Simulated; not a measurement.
Input and output for SrN$_{2}$: DFT, PBE, all-electron LAPW, scalar-relativistic.

The base volume is that of a database entry, with shape and atoms relaxed on PAW files at held volume, so it needn't be at zero pressure; the structure needn't be the stable phase, at rest or compressed.

Command: `dft run input.yaml --threads 1 --pin off --max-ram 3072MiB --backend cpu --events-out ev --progress --plain --runs-dir out` It took 3 min on 1 thread of Intel(R) Xeon(R) Platinum 8488C (Sapphire Rapids) (shared host), peak memory 1.8 GiB.

```yaml
crystal:
  lattice:
    - [-1.9085838547, 1.9085838547, 3.1349452554]
    - [1.9085838547, -1.9085838547, 3.1349452554]
    - [1.9085838547, 1.9085838547, -3.1349452554]
  atoms:
    - { symbol: Sr, position: [0.0, 0.0, 0.0] }
    - { symbol: "N", position: [0.5996529805, 0.5996529805, 0.0] }
    - { symbol: "N", position: [0.4003470195, 0.4003470195, 0.0] }
kpoints:
  mp_grid: { grid: [13, 13, 13] }
  band_path:
    path:
      - [0.0, 0.0, 0.0]
      - [0.0, 0.0, 0.5]
      - [0.25, 0.25, 0.25]
      - [0.0, 0.5, 0.0]
      - [0.0, 0.0, 0.0]
      - [0.5, 0.5, -0.5]
      - [0.3426621937, 0.6573378063, -0.3426621937]
      - [-0.3426621937, 0.3426621937, 0.3426621937]
      - [0.0, 0.0, 0.0]
    npoints: 14
scf:
  occupations: { method: fermi_dirac, width: 0.05 }
hamiltonian:
  xc: pbe
  pseudopotentials: { kind: all_electron, lapw: { basis_error: 0.001 } }
output:
  forces: true
  stress: true
  eigenvalues: true
  populations: true
```

Output:

```
Sr: projections on atomic orbitals take those of the free atom 1s2 2s2 2p6 3s2 3p6 3d10 4s2 4p6 5s2, of charge +0.00 (hamiltonian.pseudopotentials.projection_atoms)
N: projections on atomic orbitals take those of the free atom 1s2 2s2 2p3, of charge +0.00 (hamiltonian.pseudopotentials.projection_atoms)
LAPW: plane waves up to 14.099 Å⁻¹, error target 1.0e-3 eV per atom; small_component_spin mean_spin; N in spheres of 0.625 Å, 7 of its electrons in bands, Dirac shells []; Sr in spheres of 0.833 Å, 28 of its electrons in bands, Dirac shells [] (how accurate: hamiltonian.pseudopotentials.lapw.basis_error, Limitations)
Engine: dft
Pseudopotentials: kind: all_electron
Pseudopotential: Sr, LAPW, valence charge 28, lapw/all_electron/scalar/gaussian/Sr, Koelling and Harmon's equation, gaussian nucleus
Pseudopotential: N, LAPW, valence charge 7, lapw/all_electron/scalar/gaussian/N, Koelling and Harmon's equation, gaussian nucleus
Functional definition: PBE
  parameter kappa = 0.804
  parameter beta = 0.06672455060314922
  exchange = pbe_x(kappa = kappa, mu = beta*pi^2/3)
  correlation = pbe_c(beta = beta)
Crystal: 3 atoms, lattice volume = 45.679 Å³
Basis set: ecut = 757.3700146678781 eV, 2119 PW (Γ), FFT grids on a1+a3, a2+a3, a3, exchange–correlation at level 2
Bands: 26, of which v1, the nominal top of the filled ones, is band 21 counted from 1 (20 counted from 0)
Symmetry: 16 space group operations
Space group: I4/mmm (ITA 139), of the structure as read, at distance tolerance 3.6e-5 Å
k-points: 196 of 2197
Non-local potential: Sr, projectors of the file, none
Non-local potential: N, projectors of the file, none
Initial density: superposition of atomic densities (chi_scale 0.1, normalization cell, long waves kept (reshape's long-wave potential 0.00 eV rms))
Initial wavefunctions: plane waves of lowest kinetic energy (no species holds an atomic orbital)
Functional: x = pbe(κ = 0.804, μ = 0.2195149727645171), c = pbe(β = 0.06672455060314922)
iter 1 solved again at ethr=8.56e-3 eV; its pass at ethr=1.00e-1 eV (dr2=3.60e0 eV) is discarded
SCF iter   1: F=—  HF=-89502.001833 eV  |F-HF|=—  |Δ(HF+E_count)|=         —  Δρ=7.90e-2  dr2=3.61e0  ethr=8.56e-3  ⟨swp⟩=2.1  Hψ=32935  notcnv=0
preconditioner: auto → Kerker (q_TF=auto, 2.690 Å⁻¹)  [metal: Δε(μ)=0.005 eV  Ē_g=16.349 eV  σ=0.050 eV  W_gap=0.02  n_scr=14 (ndim 8)  ℏωp=23.3 eV  f_vac=0.000  D(μ)=2.10/eV (n_scr^D=14)]
SCF iter   2: F=—  HF=-89501.012963 eV  |F-HF|=—  |Δ(HF+E_count)|=   9.89e-1  Δρ=3.49e-2  dr2=7.84e-1  ethr=8.56e-3  ⟨swp⟩=3.0  Hψ=14809  notcnv=0  defer=1
SCF iter   3: F=—  HF=-89500.827944 eV  |F-HF|=—  |Δ(HF+E_count)|=   1.85e-1  Δρ=1.40e-2  dr2=1.20e-1  ethr=1.87e-3  ⟨swp⟩=3.0  Hψ=14980  notcnv=0
iter 4 solved again at ethr=1.56e-5 eV; its pass at ethr=2.85e-4 eV (dr2=6.54e-3 eV) is discarded
SCF iter   4: F=—  HF=-89500.819626 eV  |F-HF|=—  |Δ(HF+E_count)|=         —  Δρ=3.59e-3  dr2=6.52e-3  ethr=1.56e-5  ⟨swp⟩=2.0  Hψ=25995  notcnv=0  defer=1
the basis was enlarged: its passes take 83.3 KiB over the memory plan, 1 of 1 planned eigensolver slots
SCF iter   5: F=—  HF=-89500.823825 eV  |F-HF|=—  |Δ(HF+E_count)|=   4.20e-3  Δρ=9.07e-4  dr2=4.36e-4  ethr=1.55e-5  ⟨swp⟩=3.0  Hψ=14531  notcnv=0
SCF iter   6: F=—  HF=-89500.823808 eV  |F-HF|=—  |Δ(HF+E_count)|=   1.69e-5  Δρ=4.56e-4  dr2=9.75e-5  ethr=1.04e-6  ⟨swp⟩=3.0  Hψ=14277  notcnv=0
SCF iter   7: F=—  HF=-89500.823893 eV  |F-HF|=—  |Δ(HF+E_count)|=   8.48e-5  Δρ=1.64e-4  dr2=1.53e-5  ethr=2.32e-7  ⟨swp⟩=3.0  Hψ=14111  notcnv=0
SCF iter   8: F=—  HF=-89500.823904 eV  |F-HF|=—  |Δ(HF+E_count)|=   1.13e-5  Δρ=3.35e-5  dr2=5.30e-7  ethr=3.65e-8  ⟨swp⟩=3.0  Hψ=14593  notcnv=0
SCF iter   9: F=-89500.823905 eV  HF=-89500.823905 eV  |F-HF|=4.75e-8  |Δ(HF+E_count)|=   5.65e-7  Δρ=8.85e-6  dr2=4.12e-8  ethr=1.26e-9  ⟨swp⟩=3.0  Hψ=14238  notcnv=0
SCF 1 converged in 9 iterations: F = -89500.823905 eV  dr2 = 4.12e-8
the search or the solves at the SCF's close seem to have found levels that the self-consistency loop had missed (the run counts 4). By its estimate they hold under 1e-12 electrons; where the run keeps them, the occupations were computed again with them
NSCF: frozen V_eff on 113 k-points
SCF converged after 9 iterations
Free energy (F): -89500.823905 eV
Harris-Foulkes:  -89500.823905 eV  (|F-HF|=4.75e-8)
Internal energy: -89500.811173 eV  (E = F + TS)
E sigma→0 (E₀):  -89500.817539 eV
Entropy (-TS):   -0.012732 eV (-4.244 meV/atom)
Fermi energy:    10.773453 eV
--- Per-component energies (eV) ---
  E_band       = -4721.492923
  E_kinetic    = 92061.179349
  E_xc         = -3237.694734
  E_electrostatic = -178324.295788  (all electrons and nuclei)
  E_smearing   = -0.012732  (= −TS)
  E_closure    = 0.000000  (closes the sum)
  E_atoms      = -89480.975558  (free atoms, spherical and without spin; not in F)
  Σ components = -89500.823905   (vs F -89500.823905, Δ=0.00e0)
  Basis errors (estimates in eV, not in F): energy 6.1e-4 per atom: plane waves 5.8e-4 (3.6e-4 summed), levels above the bands 1.7e-55, relativity 1.1e-7, radial functions 2.9e-5, core shells 5.9e-10; eigenvalues (radial functions only) 1.4e-6; not estimated: angular momenta, meshes, grids; target (lapw.basis_error) 1.0e-3; muffin-tin radii N 0.625 Å, Sr 0.833 Å
--- Forces (eV/Å), atoms counted from 1 ---
  atom   1  Sr    -0.00000000     0.00000000    -0.00000000
  atom   2  N      0.00000000    -0.00000000    -0.00939346
  atom   3  N      0.00000000    -0.00000000     0.00939346
  max |Σ_I F_I| component: 2.60e-18 eV/Å
--- Stress (GPa, compression-positive) ---
        1.227816       0.000000       0.000000
        0.000000       1.227816      -0.000000
        0.000000      -0.000000       1.046689
  P = ⅓ Tr σ = 1.1674 GPa (11.674 kbar)
--- Band table (eV; the first three rows and the last of 196) ---
  k-point 0: bands = ["-367.7408", "-367.7335", "-317.0874", "-239.4711", "-239.4711", "-239.4269", "-111.4214", "-111.4194", "-111.3855", "-111.3855", "-111.3785", "-24.5502", "-11.0510", "-6.5372", "-6.5372", "-6.3922", "0.7129", "3.2414", "4.5929", "4.5929", "9.7713", "9.7713", "12.9756", "13.1725", "15.5467", "17.8232"]
  k-point 1: bands = ["-367.7408", "-367.7335", "-317.0874", "-239.4711", "-239.4711", "-239.4269", "-111.4214", "-111.4194", "-111.3855", "-111.3855", "-111.3785", "-24.5455", "-11.0732", "-6.5550", "-6.5034", "-6.4040", "0.6967", "3.2486", "4.4495", "4.5778", "9.6509", "9.9459", "13.2020", "13.4314", "15.7793", "17.6951"]
  k-point 2: bands = ["-367.7408", "-367.7335", "-317.0874", "-239.4711", "-239.4711", "-239.4269", "-111.4214", "-111.4194", "-111.3855", "-111.3855", "-111.3785", "-24.5328", "-11.1191", "-6.6042", "-6.4501", "-6.4375", "0.6606", "3.2572", "4.1962", "4.5448", "9.3415", "10.4182", "13.8480", "13.9980", "16.4396", "17.1246"]
  k-point 195: bands = ["-367.7408", "-367.7335", "-317.0874", "-239.4711", "-239.4711", "-239.4269", "-111.4214", "-111.4194", "-111.3855", "-111.3855", "-111.3785", "-24.5041", "-11.0113", "-7.0505", "-6.6575", "-6.6548", "0.4869", "4.2987", "4.3314", "4.7992", "11.5238", "11.9736", "12.0213", "14.8061", "16.4780", "16.8177"]
--- Löwdin populations: 3 sites ---
  site symbol       q [e]
     0     Sr     36.2799
     1      N      7.6356
     2      N      7.6356
  spilling = 0.008634 (of n_electrons = 52.000000)
```

populations.tsv:

```
# site	symbol	l	j	q
# orbitals = lowdin
# n_electrons = 52.000000
# spilling = 0.008634
# projection_atom_Sr: 1s2 2s2 2p6 3s2 3p6 3d10 4s2 4p6 5s2
# projection_atom_N: 1s2 2s2 2p3
0	Sr	0_1S	-	1.999999
0	Sr	0_2S	-	1.999940
0	Sr	0_3S	-	1.998851
0	Sr	0_4S	-	1.972561
0	Sr	0_5S	-	0.329818
0	Sr	1_2P	-	6.000000
0	Sr	1_3P	-	5.999929
0	Sr	1_4P	-	5.978839
0	Sr	2_3D	-	9.999990
1	N	0_1S	-	1.996258
1	N	0_2S	-	1.593239
1	N	1_2P	-	4.046057
2	N	0_1S	-	1.996258
2	N	0_2S	-	1.593239
2	N	1_2P	-	4.046057
```

Next run (volume at 0.9 of the series' base cell), as changes to the input before:

```diff
   lattice:
-    - [-1.9085838547, 1.9085838547, 3.1349452554]
-    - [1.9085838547, -1.9085838547, 3.1349452554]
-    - [1.9085838547, 1.9085838547, -3.1349452554]
+    - [-1.8307809134, 1.8307809134, 3.0663534255]
+    - [1.8307809134, -1.8307809134, 3.0663534255]
+    - [1.8307809134, 1.8307809134, -3.0663534255]
   atoms:
-    - { symbol: "N", position: [0.5996529805, 0.5996529805, 0.0] }
-    - { symbol: "N", position: [0.4003470195, 0.4003470195, 0.0] }
+    - { symbol: "N", position: [0.6016130857, 0.6016130857, 0.0] }
+    - { symbol: "N", position: [0.3983869143, 0.3983869143, 0.0] }
 kpoints:
-      - [0.3426621937, 0.6573378063, -0.3426621937]
-      - [-0.3426621937, 0.3426621937, 0.3426621937]
+      - [0.3391185971, 0.6608814029, -0.3391185971]
+      - [-0.3391185971, 0.3391185971, 0.3391185971]
-    npoints: 14
+    npoints: 6
 scf:
```

Results part of the output:

```
SCF 1 converged in 9 iterations: F = -89500.665052 eV  dr2 = 3.05e-8
the search or the solves at the SCF's close seem to have found levels that the self-consistency loop had missed (the run counts 1). By its estimate they hold under 1e-12 electrons; where the run keeps them, the occupations were computed again with them
NSCF: frozen V_eff on 49 k-points
SCF converged after 9 iterations
Free energy (F): -89500.665052 eV
Harris-Foulkes:  -89500.665051 eV  (|F-HF|=2.83e-8)
Internal energy: -89500.653133 eV  (E = F + TS)
E sigma→0 (E₀):  -89500.659092 eV
Entropy (-TS):   -0.011918 eV (-3.973 meV/atom)
Fermi energy:    11.991859 eV
--- Per-component energies (eV) ---
  E_band       = -4656.247348
  E_kinetic    = 92068.183262
  E_xc         = -3239.467674
  E_electrostatic = -178329.368722  (all electrons and nuclei)
  E_smearing   = -0.011918  (= −TS)
  E_closure    = 0.000000  (closes the sum)
  E_atoms      = -89480.975558  (free atoms, spherical and without spin; not in F)
  Σ components = -89500.665052   (vs F -89500.665052, Δ=0.00e0)
  Basis errors (estimates in eV, not in F): energy 6.1e-4 per atom: plane waves 5.8e-4 (3.6e-4 summed), levels above the bands 1.9e-61, relativity 1.1e-7, radial functions 2.9e-5, core shells 6.3e-10; eigenvalues (radial functions only) 1.6e-6; not estimated: angular momenta, meshes, grids; target (lapw.basis_error) 1.0e-3; muffin-tin radii N 0.623 Å, Sr 0.831 Å
--- Forces (eV/Å), atoms counted from 1 ---
  atom   1  Sr    -0.00000000     0.00000000     0.00000000
  atom   2  N      0.00000000     0.00000000    -0.01581948
  atom   3  N      0.00000000     0.00000000     0.01581948
  max |Σ_I F_I| component: 6.94e-18 eV/Å
--- Stress (GPa, compression-positive) ---
       10.891744       0.000000       0.000000
        0.000000      10.891744       0.000000
        0.000000       0.000000      10.752885
  P = ⅓ Tr σ = 10.8455 GPa (108.455 kbar)
--- Band table (eV; the first three rows and the last of 196) ---
  k-point 0: bands = ["-366.3724", "-366.3647", "-315.2837", "-237.6682", "-237.6682", "-237.6230", "-109.6195", "-109.6172", "-109.5825", "-109.5825", "-109.5754", "-22.9025", "-9.9336", "-4.8720", "-4.8720", "-4.7267", "2.0187", "4.2998", "5.9174", "5.9174", "10.8719", "10.8719", "14.2359", "15.1272", "17.2896", "19.9260"]
  k-point 1: bands = ["-366.3724", "-366.3647", "-315.2837", "-237.6682", "-237.6682", "-237.6230", "-109.6195", "-109.6172", "-109.5825", "-109.5825", "-109.5754", "-22.8943", "-9.9697", "-4.8997", "-4.8146", "-4.7437", "1.9991", "4.3135", "5.7145", "5.9026", "10.7331", "11.0749", "14.5022", "15.4236", "17.5840", "19.6798"]
  k-point 2: bands = ["-366.3724", "-366.3647", "-315.2837", "-237.6682", "-237.6682", "-237.6230", "-109.6195", "-109.6172", "-109.5825", "-109.5825", "-109.5754", "-22.8718", "-10.0456", "-4.9758", "-4.7923", "-4.7207", "1.9595", "4.3342", "5.3596", "5.8743", "10.3789", "11.6191", "15.2601", "16.0220", "18.4502", "19.0284"]
  k-point 195: bands = ["-366.3724", "-366.3647", "-315.2837", "-237.6682", "-237.6682", "-237.6230", "-109.6195", "-109.6172", "-109.5825", "-109.5825", "-109.5754", "-22.8267", "-9.9048", "-5.7182", "-5.0412", "-5.0361", "1.9731", "5.6201", "5.6560", "6.1082", "12.7414", "13.3113", "13.3576", "16.9293", "18.2937", "18.8429"]
--- Löwdin populations: 3 sites ---
  site symbol       q [e]
     0     Sr     36.2752
     1      N      7.6457
     2      N      7.6457
  spilling = 0.008337 (of n_electrons = 52.000000)
```

Next run (volume at 0.75 of the series' base cell), as changes to the input before:

```diff
   lattice:
-    - [-1.8307809134, 1.8307809134, 3.0663534255]
-    - [1.8307809134, -1.8307809134, 3.0663534255]
-    - [1.8307809134, 1.8307809134, -3.0663534255]
+    - [-1.7078175304, 1.7078175304, 2.9365052498]
+    - [1.7078175304, -1.7078175304, 2.9365052498]
+    - [1.7078175304, 1.7078175304, -2.9365052498]
   atoms:
-    - { symbol: "N", position: [0.6016130857, 0.6016130857, 0.0] }
-    - { symbol: "N", position: [0.3983869143, 0.3983869143, 0.0] }
+    - { symbol: "N", position: [0.6051530724, 0.6051530724, 0.0] }
+    - { symbol: "N", position: [0.3948469276, 0.3948469276, 0.0] }
 kpoints:
-      - [0.3391185971, 0.6608814029, -0.3391185971]
-      - [-0.3391185971, 0.3391185971, 0.3391185971]
+      - [0.3345593001, 0.6654406999, -0.3345593001]
+      - [-0.3345593001, 0.3345593001, 0.3345593001]
```

Command: `dft run input.yaml --threads 1 --pin off --max-ram 3072MiB --backend cpu --events-out ev --progress --plain --runs-dir out` It took 110 s on 1 thread of Intel(R) Xeon(R) Platinum 8488C (Sapphire Rapids) (shared host), peak memory 1.5 GiB.

Results part of the output:

```
SCF 1 converged in 9 iterations: F = -89499.640833 eV  dr2 = 1.57e-8
the search or the solves at the SCF's close seem to have found levels that the self-consistency loop had missed (the run counts 3). By its estimate they hold under 1e-12 electrons; where the run keeps them, the occupations were computed again with them
NSCF: frozen V_eff on 49 k-points
SCF converged after 9 iterations
Free energy (F): -89499.640833 eV
Harris-Foulkes:  -89499.640833 eV  (|F-HF|=8.56e-9)
Internal energy: -89499.629704 eV  (E = F + TS)
E sigma→0 (E₀):  -89499.635268 eV
Entropy (-TS):   -0.011129 eV (-3.710 meV/atom)
Fermi energy:    14.449387 eV
--- Per-component energies (eV) ---
  E_band       = -4528.399573
  E_kinetic    = 92085.114601
  E_xc         = -3243.332256
  E_electrostatic = -178341.412049  (all electrons and nuclei)
  E_smearing   = -0.011129  (= −TS)
  E_closure    = 0.000000  (closes the sum)
  E_atoms      = -89480.975558  (free atoms, spherical and without spin; not in F)
  Σ components = -89499.640833   (vs F -89499.640833, Δ=0.00e0)
  Basis errors (estimates in eV, not in F): energy 6.1e-4 per atom: plane waves 5.8e-4 (3.7e-4 summed), levels above the bands 1.6e-72, relativity 1.1e-7, radial functions 3.0e-5, core shells 7.9e-10; eigenvalues (radial functions only) 2.7e-6; not estimated: angular momenta, meshes, grids; target (lapw.basis_error) 1.0e-3; muffin-tin radii N 0.618 Å, Sr 0.826 Å
--- Forces (eV/Å), atoms counted from 1 ---
  atom   1  Sr     0.00000000    -0.00000000     0.00000000
  atom   2  N     -0.00000000    -0.00000000    -0.01288900
  atom   3  N      0.00000000    -0.00000000     0.01288900
  max |Σ_I F_I| component: 8.67e-19 eV/Å
--- Stress (GPa, compression-positive) ---
       41.492454       0.000000       0.000000
        0.000000      41.492454      -0.000000
        0.000000      -0.000000      41.525195
  P = ⅓ Tr σ = 41.5034 GPa (415.034 kbar)
--- Band table (eV; the first three rows and the last of 196) ---
  k-point 0: bands = ["-363.6072", "-363.5986", "-311.7664", "-234.1528", "-234.1528", "-234.1058", "-106.1061", "-106.1036", "-106.0671", "-106.0671", "-106.0601", "-19.8256", "-7.6881", "-1.7049", "-1.7049", "-1.5422", "4.6656", "6.3924", "8.6308", "8.6308", "13.0588", "13.0588", "16.6984", "18.9641", "20.6679", "23.4571"]
  k-point 1: bands = ["-363.6072", "-363.5986", "-311.7664", "-234.1528", "-234.1528", "-234.1058", "-106.1061", "-106.1036", "-106.0671", "-106.0671", "-106.0601", "-19.8051", "-7.7660", "-1.7603", "-1.5783", "-1.5742", "4.6388", "6.4244", "8.2795", "8.6226", "12.8814", "13.3261", "17.0439", "19.3180", "21.1043", "23.3296"]
  k-point 2: bands = ["-363.6072", "-363.5986", "-311.7664", "-234.1528", "-234.1528", "-234.1058", "-106.1061", "-106.1036", "-106.0671", "-106.0671", "-106.0601", "-19.7491", "-7.9328", "-1.9110", "-1.6661", "-1.3618", "4.5969", "6.4897", "7.6651", "8.6207", "12.4344", "14.0311", "18.0214", "19.9142", "22.4379", "22.7885"]
  k-point 195: bands = ["-363.6072", "-363.5986", "-311.7664", "-234.1528", "-234.1528", "-234.1058", "-106.1061", "-106.1036", "-106.0671", "-106.0671", "-106.0601", "-19.6493", "-7.7272", "-3.4220", "-2.0104", "-1.9983", "5.2443", "8.3649", "8.4073", "8.7151", "15.0907", "16.0257", "16.0696", "21.2557", "21.8434", "22.7378"]
--- Löwdin populations: 3 sites ---
  site symbol       q [e]
     0     Sr     36.2561
     1      N      7.6601
     2      N      7.6601
  spilling = 0.008150 (of n_electrons = 52.000000)
```

Next run (volume at 0.6 of the series' base cell), as changes to the input before:

```diff
   lattice:
-    - [-1.7078175304, 1.7078175304, 2.9365052498]
-    - [1.7078175304, -1.7078175304, 2.9365052498]
-    - [1.7078175304, 1.7078175304, -2.9365052498]
+    - [-1.5721856377, 1.5721856377, 2.7720180501]
+    - [1.5721856377, -1.5721856377, 2.7720180501]
+    - [1.5721856377, 1.5721856377, -2.7720180501]
   atoms:
-    - { symbol: "N", position: [0.6051530724, 0.6051530724, 0.0] }
-    - { symbol: "N", position: [0.3948469276, 0.3948469276, 0.0] }
+    - { symbol: "N", position: [0.6094632167, 0.6094632167, 0.0] }
+    - { symbol: "N", position: [0.3905367833, 0.3905367833, 0.0] }
 kpoints:
-      - [0.3345593001, 0.6654406999, -0.3345593001]
-      - [-0.3345593001, 0.3345593001, 0.3345593001]
+      - [0.3304184226, 0.6695815774, -0.3304184226]
+      - [-0.3304184226, 0.3304184226, 0.3304184226]
```

Results part of the output:

```
SCF 1 converged in 8 iterations: F = -89496.464793 eV  dr2 = 4.60e-8
the search or the solves at the SCF's close seem to have found levels that the self-consistency loop had missed (the run counts 2). By its estimate they hold under 1e-12 electrons; where the run keeps them, the occupations were computed again with them
NSCF: frozen V_eff on 49 k-points
SCF converged after 8 iterations
Free energy (F): -89496.464793 eV
Harris-Foulkes:  -89496.464793 eV  (|F-HF|=4.05e-9)
Internal energy: -89496.455396 eV  (E = F + TS)
E sigma→0 (E₀):  -89496.460095 eV
Entropy (-TS):   -0.009397 eV (-3.132 meV/atom)
Fermi energy:    18.164886 eV
--- Per-component energies (eV) ---
  E_band       = -4342.949407
  E_kinetic    = 92116.118851
  E_xc         = -3249.633953
  E_electrostatic = -178362.940294  (all electrons and nuclei)
  E_smearing   = -0.009397  (= −TS)
  E_closure    = 0.000000  (closes the sum)
  E_atoms      = -89480.975558  (free atoms, spherical and without spin; not in F)
  Σ components = -89496.464793   (vs F -89496.464793, Δ=0.00e0)
  Basis errors (estimates in eV, not in F): energy 6.3e-4 per atom: plane waves 5.9e-4 (3.7e-4 summed), levels above the bands 2.0e-87, relativity 1.0e-7, radial functions 3.1e-5, core shells 1.2e-9; eigenvalues (radial functions only) 2.8e-6; not estimated: angular momenta, meshes, grids; target (lapw.basis_error) 1.0e-3; muffin-tin radii N 0.607 Å, Sr 0.815 Å
--- Forces (eV/Å), atoms counted from 1 ---
  atom   1  Sr    -0.00000000    -0.00000000    -0.00000000
  atom   2  N     -0.00000000    -0.00000000    -0.00053345
  atom   3  N      0.00000000    -0.00000000     0.00053345
  max |Σ_I F_I| component: 1.04e-17 eV/Å
--- Stress (GPa, compression-positive) ---
      119.532069       0.000000      -0.000000
        0.000000     119.532069      -0.000000
       -0.000000      -0.000000     119.693406
  P = ⅓ Tr σ = 119.5858 GPa (1195.858 kbar)
--- Band table (eV; the first three rows and the last of 196) ---
  k-point 0: bands = ["-359.4307", "-359.4198", "-306.7134", "-229.1016", "-229.1016", "-229.0568", "-101.0580", "-101.0558", "-101.0194", "-101.0194", "-101.0142", "-15.8040", "-4.1163", "2.6687", "2.6687", "2.9074", "8.6636", "9.4964", "12.8766", "12.8766", "16.2964", "16.2964", "20.2496", "24.5922", "25.5406", "27.7615"]
  k-point 1: bands = ["-359.4307", "-359.4198", "-306.7134", "-229.1016", "-229.1016", "-229.0568", "-101.0580", "-101.0558", "-101.0194", "-101.0194", "-101.0142", "-15.7498", "-4.2996", "2.5524", "2.8418", "2.9568", "8.6224", "9.5633", "12.2425", "12.8919", "16.0565", "16.6777", "20.7146", "24.9575", "26.2640", "28.0498"]
  k-point 2: bands = ["-359.4307", "-359.4198", "-306.7134", "-229.1016", "-229.1016", "-229.0568", "-101.0579", "-101.0558", "-101.0194", "-101.0194", "-101.0142", "-15.5997", "-4.6928", "2.2433", "2.6522", "3.4709", "8.5867", "9.7374", "11.1100", "12.9667", "15.4629", "17.6588", "22.0178", "25.4482", "28.3038", "28.3361"]
  k-point 195: bands = ["-359.4307", "-359.4198", "-306.7134", "-229.1016", "-229.1016", "-229.0568", "-101.0580", "-101.0558", "-101.0194", "-101.0194", "-101.0142", "-15.3458", "-4.4089", "-0.6322", "2.0700", "2.1012", "10.6400", "12.5262", "12.8044", "12.8515", "18.4522", "20.1325", "20.1696", "27.0028", "27.8206", "28.2421"]
--- Löwdin populations: 3 sites ---
  site symbol       q [e]
     0     Sr     36.2123
     1      N      7.6757
     2      N      7.6757
  spilling = 0.008390 (of n_electrons = 52.000000)
```

The structure type is held throughout; the real material can change phase at far lower pressure.
